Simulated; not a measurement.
Method: DFT PBE, scalar-relativistic, plane waves, PAW. Settings: cutoff 420 eV, Γ-centred meshes spaced at most about 0.3 Å⁻¹, and about 0.25 Å⁻¹ or finer for metals (2π included), Gaussian smearing. No spin polarisation.

Temperature and zero-point effects are left out.

Question: Order these relaxed structures of Hf3Si2F by energy, lowest first, with the energy over the lowest of them.
1.

```cif
data_structure
_symmetry_space_group_name_H-M 'P6/mmm'
_symmetry_Int_Tables_number 191
_cell_length_a 5.4311
_cell_length_b 5.4311
_cell_length_c 6.2134
_cell_angle_alpha 90.000
_cell_angle_beta 90.000
_cell_angle_gamma 120.000
_cell_volume 158.72
loop_
_atom_site_label
_atom_site_type_symbol
_atom_site_symmetry_multiplicity
_atom_site_Wyckoff_symbol
_atom_site_fract_x
_atom_site_fract_y
_atom_site_fract_z
_atom_site_occupancy
Hf1 Hf 3 g 0.50000 0.00000 0.50000 1
Si1 Si 2 e 0.00000 0.00000 0.29938 1
F1 F 1 a 0.00000 0.00000 0.00000 1
```

2.

```cif
data_structure
_symmetry_space_group_name_H-M 'P6/mmm'
_symmetry_Int_Tables_number 191
_cell_length_a 6.5477
_cell_length_b 6.5477
_cell_length_c 3.7095
_cell_angle_alpha 90.000
_cell_angle_beta 90.000
_cell_angle_gamma 120.000
_cell_volume 137.73
loop_
_atom_site_label
_atom_site_type_symbol
_atom_site_symmetry_multiplicity
_atom_site_Wyckoff_symbol
_atom_site_fract_x
_atom_site_fract_y
_atom_site_fract_z
_atom_site_occupancy
Hf1 Hf 3 g 0.50000 0.00000 0.50000 1
Si1 Si 2 c 0.33333 0.66667 0.00000 1
F1 F 1 a 0.00000 0.00000 0.00000 1
```

3.

```cif
data_structure
_symmetry_space_group_name_H-M 'I4/mmm'
_symmetry_Int_Tables_number 139
_cell_length_a 5.1615
_cell_length_b 5.1615
_cell_length_c 9.2573
_cell_angle_alpha 90.000
_cell_angle_beta 90.000
_cell_angle_gamma 90.000
_cell_volume 246.62
loop_
_atom_site_label
_atom_site_type_symbol
_atom_site_symmetry_multiplicity
_atom_site_Wyckoff_symbol
_atom_site_fract_x
_atom_site_fract_y
_atom_site_fract_z
_atom_site_occupancy
Hf1 Hf 4 d 0.00000 0.50000 0.25000 1
Hf2 Hf 2 a 0.00000 0.00000 0.00000 1
Si1 Si 4 e 0.00000 0.00000 0.30633 1
F1 F 2 b 0.50000 0.50000 0.00000 1
```

Answer: 3 (0 meV/atom), 2 (28 meV/atom), 1 (256 meV/atom). Forms: cell 3 I4/mmm; cell 2 P6/mmm; cell 1 P6/mmm. Cell 1 holds Si–Si pairs (shortest 2.49 Å) (bonds between like non-metal atoms; other contacts aren't counted). All come from invented guesses. The lowest form computed isn't among them: it has space group P-6m2 (No. 187), 17.2 Å³/atom and lies 276 meV/atom below the best shown.

The k mesh leaves some 4 meV/atom of noise in the energy of each metallic cell. Spin–orbit coupling, which can matter for Hf, is left out. A magnetic state wasn't ruled out in cells without spin, among them I4/mmm, P6/mmm at 23.0 Å³/atom, P6/mmm at 26.5 Å³/atom. Cells relaxed within their symmetry can be saddle points. Some candidate types were left out of the draw beforehand, so a known form may be missing.
